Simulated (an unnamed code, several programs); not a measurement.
Energy against volume for La₂AsN as one 4-atom ordering (R-3m) on the rocksalt lattice, at fixed shape and fractional coordinates, computed by several methods (PBE and r2SCAN, where shown, with plane waves in the unnamed code); the cell shown is that of r2SCAN. With free coordinates or axes held, a curve is too stiff, and on another method's shape its minimum isn't the method's own volume. The symmetry is R-3m (No. 166, trigonal); a = 4.028 Å, c = 20.213 Å in the conventional setting, 23.67 Å³ an atom. N has 6 La at 2.74 Å; As has 6 La at 3.02 Å; La has 3 N at 2.74 Å and 3 As at 3.02 Å. No spin polarisation and no zero-point or thermal motion; the cell was built from a prototype and may be hypothetical. Energies count from each curve's lowest point; fits are third-order Birch-Murnaghan.

```cif
data_structure
_symmetry_space_group_name_H-M 'P 1'
_symmetry_Int_Tables_number 1
_cell_length_a 7.1277
_cell_length_b 7.1277
_cell_length_c 7.1277
_cell_angle_alpha 32.829
_cell_angle_beta 32.829
_cell_angle_gamma 32.829
_cell_volume 94.69
loop_
_atom_site_label
_atom_site_type_symbol
_atom_site_fract_x
_atom_site_fract_y
_atom_site_fract_z
_atom_site_occupancy
N1 N 0.00000 0.00000 0.00000 1
As1 As 0.50000 0.50000 0.50000 1
La1 La 0.26163 0.26163 0.26163 1
La2 La 0.73837 0.73837 0.73837 1
```

r2SCAN, on the shape of its own relaxed cell:
```
V (Å³/atom)  E (meV/atom)
     22.251         27.46
     22.961          6.49
     23.671          0.00
     24.382          5.86
     25.092         22.32
```
V₀ = 23.67 Å³ an atom and B₀ = 93 GPa.

**Question.** PBE, on the shape of its own relaxed cell, gives
```
V (Å³/atom)  E (meV/atom)
     22.259         25.87
     22.969          6.17
     23.680          0.00
     24.390          5.47
     25.100         20.90
```
What equilibrium volume and bulk modulus follow?

**Answer.** V₀ = 23.68 Å³ an atom and B₀ = 87 GPa.

light PBE (260 eV and a coarse mesh), on the shape of the cell shown:
```
V (Å³/atom)  E (meV/atom)
     21.778         49.40
     22.725         10.39
     23.671          0.00
     24.618          2.63
     25.565         29.41
     26.512         73.30
```
The points scatter about the fit by more than 0.3 meV an atom, since at so low a cutoff the number of plane waves jumps with the volume, so no fit is quoted.

Wall-clock times with 4 atoms in the input, where recorded: PBE single point (11 runs), 0.66 to 2.5 s each; r2SCAN single point (5 runs), 6.5 to 8 s each. They ran on 2 threads of Arm Neoverse V2. Launch command: `dft run input.yaml --threads 2 --pin off --max-ram 2764MiB --backend cpu --events-out ev --progress --plain --runs-dir out`. This isn't a like-for-like benchmark. The hosts were shared with other jobs. The unnamed code was a development build.
